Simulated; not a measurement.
# YbO (CsCl type): a single-point run

Wanted: a converged single-point run for YbO (CsCl type), and a check of what comes out. The structure is shown as the input types it.

Program: an electronic-structure code. Level of theory: DFT, PBE, PAW with the program's default frozen-core files, scalar-relativistic. These are calculated values, not measurements.

1 further run of the same task is left out (it didn't finish).

### 1 The system as given

The structure is cubic, space group Pm-3m (No. 221). Conventional cell: a = 2.850 Å, b = 2.850 Å, c = 2.850 Å, α = 90.00°, β = 90.00°, γ = 90.00°. Around Yb (site symmetry m-3m) lie 8 O at 2.47 Å. Around O (site symmetry m-3m) lie 8 Yb at 2.47 Å.

As a file:

```
Yb O
1.0
     2.84998    0.00000    0.00000
     0.00000    2.84998    0.00000
     0.00000    0.00000    2.84998
Yb O
1 1
Cartesian
  0.0000 0.0000 0.0000
  1.4250 1.4250 1.4250
```

### 2 Running it

Contents of input.yaml:

```yaml
crystal:
  lattice:
    - [2.8499814352, 0.0, 0.0]
    - [0.0, 2.8499814352, 0.0]
    - [0.0, 0.0, 2.8499814352]
  atoms:
    - { symbol: Yb, position: [0.0, 0.0, 0.0] }
    - { symbol: O, position: [0.5, 0.5, 0.5] }
kpoints:
  mp_grid: { grid: [12, 12, 12] }
scf:
  occupations: { method: fixed }
  max_iter: 50
hamiltonian:
  xc: pbe
  pseudopotentials: { kind: paw }
output:
  forces: true
  stress: true
  eigenvalues: true
  populations: true
```

Started as:

```bash
$ dft run input.yaml --threads 1 --pin off --max-ram 3072MiB --backend cpu --events-out ev --progress --plain --runs-dir out
```

**Question.** How will this run end, and is anything wrong with its input?

This run ends as converged, with warnings (band overlap at count, metallic iterate, unresolved pair at count). It gives a pressure of 20 GPa, which is large; a structure far from rest gives such values too, whatever the setting.

In the input, scf.occupations.method is fixed; scf.occupations.width is missing. What could go wrong: fixed occupations where they can't hold. It still converged here, which does not make the setting sound.

Run again and compare: set scf.occupations.method to fermi_dirac and scf.occupations.width to 0.08.

Two timed runs behind this (inputs of 2 atoms) took 2.2 s of wall time each, on one thread of Intel Xeon Platinum 8488C (Sapphire Rapids). The hosts were shared with other jobs. The program was a development build.
